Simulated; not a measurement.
Level of theory: DFT PBE, scalar-relativistic, plane waves, PAW. All cells share a 420 eV cutoff and Γ-centred k meshes spaced at most about 0.3 Å⁻¹ (about 0.25 or finer for metals, 2π included). No spin polarisation.

Each guess is relaxed in cell and atoms at zero pressure, on a coarse mesh first where it starts far from rest and then on a converged one. The steps can't lower the symmetry of the start, but it can rise. Energies are static (0 K, no zero-point motion).

Two unrelaxed guesses for Li2As5:

A.

Space group P6/mmm (No. 191). a = 6.282 Å, b = 6.282 Å, c = 8.010 Å, α = 90.00°, β = 90.00°, γ = 120.00°
| atom | site | symmetry | x | y | z |
| --- | --- | --- | --- | --- | --- |
| Li | 2c | -6m2 | 0.3333 | 0.6667 | 0.0000 |
| As | 4h | 3m. | 0.3333 | 0.6667 | 0.4214 |
| As | 1b | 6/mmm | 0.0000 | 0.0000 | 0.5000 |

B.

Space group P6/mmm (No. 191). a = 5.960 Å, b = 5.960 Å, c = 5.093 Å, α = 90.00°, β = 90.00°, γ = 120.00°
| atom | site | symmetry | x | y | z |
| --- | --- | --- | --- | --- | --- |
| Li | 2e | 6mm | 0.0000 | 0.0000 | 0.6700 |
| As | 2d | -6m2 | 0.3333 | 0.6667 | 0.5000 |
| As | 3g | mmm | 0.5000 | 0.0000 | 0.5000 |

Question: Where do they end, and which end is lower?

Answer: A ends lower, by 0.62 eV/atom. A: P6/mmm at 39.1 Å³/atom → P6/mmm at 22.0 Å³/atom; B: P6/mmm at 22.4 Å³/atom → P6/mmm at 81.1 Å³/atom. Counting As atoms around Li (those within 1.25 times the shortest such distance or 1.15 times the sum of covalent radii; a plus sign parts nearer from farther groups; the shortest distance is added where it is long for a bond), the end of A has Li 2 and the end of B has Li 6+6 from 4.4 Å. The end of B holds As–As nets (shortest 2.38 Å); in the end of A the shortest As–As distance is 2.73 Å, near bonding range too. End of A. Conventional cell: a = 4.726 Å, c = 7.946 Å. Li has 2 As at 2.54 Å and 3 Li at 2.73 Å; As on a site of symmetry 3m has 1 Li at 2.54 Å, 4 As at 2.73–2.86 Å and 3 As at 3.08 Å; around As on a site of symmetry 6/mmm lie 12 As at 3.08 Å. End of B. Conventional cell: a = 8.261 Å, c = 9.600 Å. Li has 1 Li at 2.77 Å; As on a site of symmetry -6m2 has 3 As at 2.38 Å; As on a site of symmetry mmm is surrounded by 2 As at 2.38 Å.

Ends held by symmetry can be saddle points. Even the lowest of the cells shown lies +0.21 eV/atom against the elements. Weakly bound directions are ill-defined at this level, which has no dispersion term (P6/mmm at 81.1 Å³/atom), and this can change margins and order among such cells. In P6/mmm at 22.0 Å³/atom, P6/mmm at 81.1 Å³/atom an odd number of electrons in the primitive cell allows no gap without spin; a larger cell or a magnetic state could open one. Some candidate types were left out of the draw beforehand, so a known form may be missing.
